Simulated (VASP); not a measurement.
Wanted: the native input for a VASP 6.6.1 run.

- Task: electric field gradients
- Functional: PBE
- Potentials or basis: VASP PAW PBE potentials, release 64 (Li_sv, O)
- Cutoff: 520 eV
- k mesh: 9 × 9 × 9
- Occupations: fermi-dirac, width 0.05 eV
- Spin: no spin polarisation
- Dipole correction: no
- Further INCAR settings: ALGO = Fast; EDIFF = 1e-08; NBANDS = 14

The structure of LiO2 lies in POSCAR:

```
LiO2
1.0
    0.0000000000      2.3445000000      2.3445000000
    2.3445000000      0.0000000000      2.3445000000
    2.3445000000      2.3445000000      0.0000000000
Li O
1 2
Direct
    0.0000000000      0.0000000000      0.0000000000
    0.2500000000      0.2500000000      0.2500000000
    0.7500000000      0.7500000000      0.7500000000
```

The cell comes from a database or a generator and needn't be the stable form of this composition.

One way to write it, as run:

INCAR

```
PREC = Accurate
ENCUT = 520
EDIFF = 1E-8
ISMEAR = -1
SIGMA = 0.05
LREAL = False
LASPH = True
NELM = 60
ALGO = Fast
ISIF = 2
LWAVE = False
LCHARG = False
GGA = PE
LEFG = True
NBANDS = 14
```

KPOINTS

```
regular mesh
0
Gamma
  9 9 9
```

Potentials or basis: VASP PAW PBE potentials, release 64 (Li_sv, O).

The run is started by

```console
$ cat potpaw_PBE.64/Li_sv/POTCAR potpaw_PBE.64/O/POTCAR > POTCAR
$ mpirun -np 1 vasp_std > vasp.out
```

It gave:

```json
{
 "Band gap on the k mesh": "none (metal or under the smearing width)"
}
```

Caveat: an odd number of electrons without spin polarisation forces a metal; a magnetic or distorted state may lie lower.

Wall time 27 s on 1 thread of Intel(R) Xeon(R) 6975P-C (Granite Rapids), with other jobs on the host, peak memory 0.14 GiB.
